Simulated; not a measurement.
An ordered 8-atom cell of AlBSb2 on the zincblende lattice (R3m) at its r2SCAN geometry, run at 2 levels of theory. No spin polarisation. The prototype was imposed, so other structures may be more stable.

The r2SCAN input:
```yaml
crystal:
  lattice:
    - [2.0156038506, 1.1637094257, 13.4417864016]
    - [-2.0156038506, 1.1637094257, 13.4417864016]
    - [0.0, -2.3274188515, 13.4417864016]
  atoms:
    - { symbol: B, position: [0.9957518015, -0.0042481985, -0.0042481985] }
    - { symbol: B, position: [0.25560543, 0.25560543, 0.25560543] }
    - { symbol: Al, position: [0.5050558666, 0.5050558666, 0.5050558666] }
    - { symbol: Al, position: [0.7460184589, 0.7460184589, 0.7460184589] }
    - { symbol: Sb, position: [0.3119984363, 0.3119984363, 0.3119984363] }
    - { symbol: Sb, position: [0.5714104462, 0.5714104462, 0.5714104462] }
    - { symbol: Sb, position: [0.8115256441, 0.8115256441, 0.8115256441] }
    - { symbol: Sb, position: [0.0526339161, 0.0526339161, 0.0526339161] }
kpoints:
  mp_grid: { grid: [8, 8, 8] }
  band_path:
    path:
      - [0.0, 0.0, 0.0]
      - [-0.5, -0.5, -0.5]
      - [-0.5, -0.1716633735, -0.8283366265]
      - [-0.1716633735, 0.1716633735, -0.5]
      - [0.0, 0.0, -0.5]
      - [0.0, 0.3358316867, -0.3358316867]
      - [-0.3358316867, 0.0, -0.6641683133]
      - [-0.5, 0.0, -0.5]
    npoints: 1
hamiltonian:
  xc: r2scan
scf:
  occupations: { method: fermi_dirac, width: 0.02 }
  n_extra_bands: 6
output:
  forces: true
  stress: true
  eigenvalues: true
```

Main results, then, where recorded, the levels near the gap in eV from the Fermi energy (columns number the bands from 0), one row a point of the path (Γ, T, H₂, H₀, L, S₀, S₂, F):
```
Crystal: 8 atoms, lattice volume = 189.172 Å³
Symmetry: 6 space group operations
Space group: R3m (ITA 160)
```
```
Basis set: ecut = 500 eV, 4831 PW (Γ), FFT grids on a1−a3, a2−a3, a3
k-points: 65 of 512 (time reversal used)
SCF 1 converged in 7 iterations: F = -27388.725347 eV  dr2 = 9.60e-8
Free energy (F): -27388.725347 eV
Internal energy: -27388.724545 eV  (E = F + TS)
E sigma→0 (E₀):  -27388.724946 eV
Entropy (-TS):   -0.000802 eV (-0.100 meV/atom)
Fermi energy:    8.242806 eV
--- Forces (eV/Å), atoms counted from 1 ---
  atom   1  B       0.00000      0.00000      0.01359
  atom   2  B       0.00000      0.00000      0.01252
  atom   3  Al      0.00000      0.00000      0.00146
  atom   4  Al      0.00000      0.00000    -0.00012
  atom   5  Sb      0.00000      0.00000    -0.00907
  atom   6  Sb      0.00000      0.00000    -0.01574
  atom   7  Sb      0.00000      0.00000    -0.00253
  atom   8  Sb      0.00000      0.00000    -0.00023
--- Stress (GPa, compression-positive) ---
       -0.063544       0.000000       0.000000
        0.000000      -0.063544       0.000000
        0.000000       0.000000       0.085479
  P = ⅓ Tr σ = -0.0139 GPa (-0.139 kbar)
```
```tsv
band_31	band_32	band_33	band_34	band_35	band_36	band_37	band_38
-0.733	-0.606	-0.606	-0.004	-0.004	0.028	0.230	1.939
-1.468	-0.520	-0.520	-0.099	-0.099	0.011	0.444	2.247
-4.218	-3.185	-3.121	-2.927	-2.724	1.482	1.643	2.232
-4.218	-3.185	-3.121	-2.927	-2.724	1.482	1.643	2.232
-3.081	-2.914	-2.719	-2.032	-1.561	0.541	1.153	1.390
-4.213	-3.250	-3.023	-2.995	-2.688	1.400	1.871	1.985
-4.213	-3.250	-3.023	-2.995	-2.688	1.400	1.871	1.985
-3.465	-2.845	-2.206	-1.938	-1.430	0.477	0.733	0.774
```

r2SCAN gives an indirect gap of 0.01 eV, from Γ to T; the least direct gap is 0.03 eV at Γ. (This is within a few times the smearing of 0.02 eV, so the filling near the edges can be smeared.) Least and direct gap differ so little that the kind isn't settled.

HSE06. Against the first input these blocks differ (the band path and keys that only write files left aside):
```yaml
kpoints:
  mp_grid: { grid: [4, 4, 4] }
hamiltonian:
  xc: hse06
```

```
Basis set: ecut = 420 eV, 3717 PW (Γ), FFT grids on a1−a3, a2−a3, a3
k-points: 13 of 64 (time reversal used)
SCF 1 converged in 12 iterations: F = -27322.200767 eV  dr2 = 2.31e-10
Exchange kernel: α = 0.2500, screened, ω = 0.2079 Å⁻¹, Wigner–Seitz truncation, v(0) = 1036.5153 eV·Å³, q-mesh 4×4×4
SCF 2 stopped early in 9 iterations: F = -27340.675903 eV  dr2 = 2.77e-6
hybrid outer 1: dexx = +2.586e-2 eV, tail = 1.04e-4 eV
SCF 3 converged in 8 iterations: F = -27340.675836 eV  dr2 = 4.41e-10
hybrid outer 2: dexx = +1.500e-6 eV, tail = 1.65e-8 eV, Δε = 1.20e-3 eV, ΔF = 5.91e-3 eV/Å
Free energy (F): -27340.675836 eV
Fermi energy:    8.238717 eV
--- Forces (eV/Å), atoms counted from 1 ---
  atom   1  B       0.00000      0.00000      0.00868
  atom   2  B       0.00000      0.00000      0.01168
  atom   3  Al      0.00000      0.00000    -0.04257
  atom   4  Al      0.00000      0.00000    -0.06327
  atom   5  Sb      0.00000      0.00000    -0.02497
  atom   6  Sb      0.00000      0.00000      0.09284
  atom   7  Sb      0.00000      0.00000      0.05140
  atom   8  Sb      0.00000      0.00000    -0.03381
--- Stress (GPa, compression-positive) ---
       -0.402816       0.000000       0.000000
        0.000000      -0.402816       0.000000
        0.000000       0.000000      -1.105802
  P = ⅓ Tr σ = -0.6371 GPa (-6.371 kbar)
```
```tsv
band_31	band_32	band_33	band_34	band_35	band_36	band_37	band_38
-0.942	-0.843	-0.843	-0.218	-0.218	0.232	0.477	2.173
-1.727	-0.757	-0.757	-0.306	-0.306	0.225	0.699	2.422
-4.619	-3.482	-3.444	-3.234	-3.008	1.604	1.768	2.367
-4.619	-3.482	-3.444	-3.234	-3.008	1.604	1.768	2.367
-3.355	-3.235	-3.023	-2.325	-1.823	0.699	1.317	1.517
-4.613	-3.561	-3.337	-3.297	-2.972	1.520	1.999	2.121
-4.613	-3.561	-3.337	-3.297	-2.972	1.520	1.999	2.121
-3.791	-3.158	-2.510	-2.194	-1.689	0.605	0.847	0.947
```

With HSE06 the valence top lies at Γ and the conduction bottom at T, 0.44 eV higher; the smallest vertical gap, at Γ, is 0.45 eV. Least and direct gap differ so little that the kind isn't settled. With the atoms held, the mean pressure is -0.6 GPa (compression positive). (The program warns that its thresholds are loose for a hybrid's stress.)

The hybrids run on coarser meshes, which limits their stresses and small splittings of levels.

Totals of different functionals can't be compared.

Spin-orbit coupling is left out, which matters wherever the heavy atoms make up the band edges.

Gaps or overlaps of about a tenth of an eV are at the limit of these meshes: between the points read a gap can be smaller or closed.

Time and hardware: 5 timed runs behind this (inputs of 8 atoms) took 20 s to 3.4 min of wall time each (median 70 s), on 4 threads of Arm Neoverse V2. For example: r2SCAN single point, 30 s; r2SCAN relaxation, 70 s; HSE06 single point, 3.4 min. Launch command: `dft run input.yaml --threads 4 --pin off --max-ram 6451MiB --backend cpu --events-out ev --progress --plain --runs-dir out`. Each time covers all that its run computed. The hosts were shared with other jobs. The program was a development build.
